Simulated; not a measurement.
## CoO: convergence with n extra bands

Crystal: CoO.

```
CELL_PARAMETERS angstrom
2.57053 0.00000 0.00000
0.00000 2.57053 0.00000
0.00000 0.00000 2.57053
ATOMIC_POSITIONS crystal
Co 0.00000 0.00000 0.00000
O 0.50000 0.50000 0.50000
```

Measurements of this composition are mostly on another form, of space group No. 225.

```yaml
Program: an electronic-structure code
Task: convergence study
Functional: r2SCAN
Potentials_or_basis: PseudoDojo standard (PBE files)
Cutoff: 1306 eV
Density_cutoff: 5225 eV
k_mesh: 9 × 9 × 9
Occupations: methfessel-paxton, width 0.1 eV
Spin: collinear spin, ferromagnetic start
Starting_moments: "[2.0, 0.0] μB"
```

These are the settings of the first run; the series varies n extra bands, with any setting tied to it.

Hardware: 2 threads of Arm Neoverse V1, on a shared host.

```csv
n extra bands,"energy less the tightest run, at zero smearing (meV/atom)",SCF cycles,CPU time (s),peak memory (GiB)
1,0.00,14,15,0.42
2,0.00,15,16,0.42
4,0.00,15,17,0.42
8,0.00,15,19,0.43
16,0.00,15,21,0.44
32,0.00,15,29,0.47
```

Against the tightest run, the energy stays within 1 meV/atom from 1 on. The tightest run that finished is the yardstick and may itself not be fully converged.

Caveat, for the tightest run too: the meta-GGA runs on potentials made for a GGA; the magnetic or orbital state may not be the lowest; a cell with one magnetic atom can't hold antiferromagnetic order, which such compounds often take.
